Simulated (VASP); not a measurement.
Wanted: the native input for a VASP 6.6.1 run.

| Item | Value |
| --- | --- |
| Task | relaxation of cell and atoms |
| Functional | PBE |
| Potentials or basis | VASP PAW PBE potentials, release 64 (Ti_sv, C) |
| Cutoff | 520 eV |
| k mesh | 6 × 6 × 8 |
| Occupations | gaussian, width 0.15 eV |
| Spin | no spin polarisation |
| Further INCAR settings | PREC = Normal; ALGO = Fast; EDIFF = 0.0001; IBRION = 2; EDIFFG = -0.08; NSW = 24; ISIF = 3 |

The structure of Ti2C lies in POSCAR:

```
Ti2C
1.0
    4.3621204100      0.0000000000      0.0000000000
   -2.1810602100      3.7777070900      0.0000000000
    0.0000000000      0.0000000000      2.6686914600
Ti C
2 1
Direct
    0.0000000000      0.0000000000      0.5000000000
    0.3333333300      0.6666666700      0.0000000000
    0.6666666700      0.3333333300      0.5000000000
```

The cell was built by a generator and needn't be a form met in nature.

These files were run (other wordings do the same):

INCAR

```
ALGO     = Fast           # electronic algorithm
EDIFF    = 1E-4           # SCF threshold, eV
EDIFFG   = -0.08          # ionic threshold
ENCUT    = 520            # plane-wave cutoff, eV
GGA      = PE             # functional
IBRION   = 2              # ionic algorithm
ISIF     = 3              # what is computed and relaxed
ISMEAR   = 0              # smearing method
KPAR     = 2            
LASPH    = True           # aspherical terms in the spheres
LCHARG   = False          # write CHGCAR
LREAL    = False          # projectors in reciprocal space
LWAVE    = False          # write WAVECAR
NELM     = 60             # most SCF steps
NSW      = 24             # ionic steps
PREC     = Normal         # precision mode
SIGMA    = 0.15           # smearing width, eV
```

KPOINTS

```
k-points
0
Gamma
  6 6 8
```

Potentials or basis: VASP PAW PBE potentials, release 64 (Ti_sv, C).

Launch:

```bash
$ cat potpaw_PBE.64/Ti_sv/POTCAR potpaw_PBE.64/C/POTCAR > POTCAR
$ mpirun -np 2 vasp_std > vasp.out
```

Results of the run:

```yaml
Relaxed_volume: 12.87 Å³/atom
Relaxed_cell: a = 3.586 Å, b = 3.586 Å, c = 3.467 Å, α = 90.00°, β = 90.00°, γ = 120.00°
Space_group_after_relaxing_to_0.05_Å: P-6m2 (No. 187)
Energy_gained_by_relaxing: 769.8 meV/atom
Ionic_steps: 12
Pressure_after_relaxing: 0.4 GPa
Band_gap_on_the_k_mesh: none (metal or under the smearing width)
```

Wall time 59 s on 2 MPI ranks on AMD EPYC 9R45 96-Core Processor (Zen 5), on a shared host, peak memory 0.13 GiB a rank.
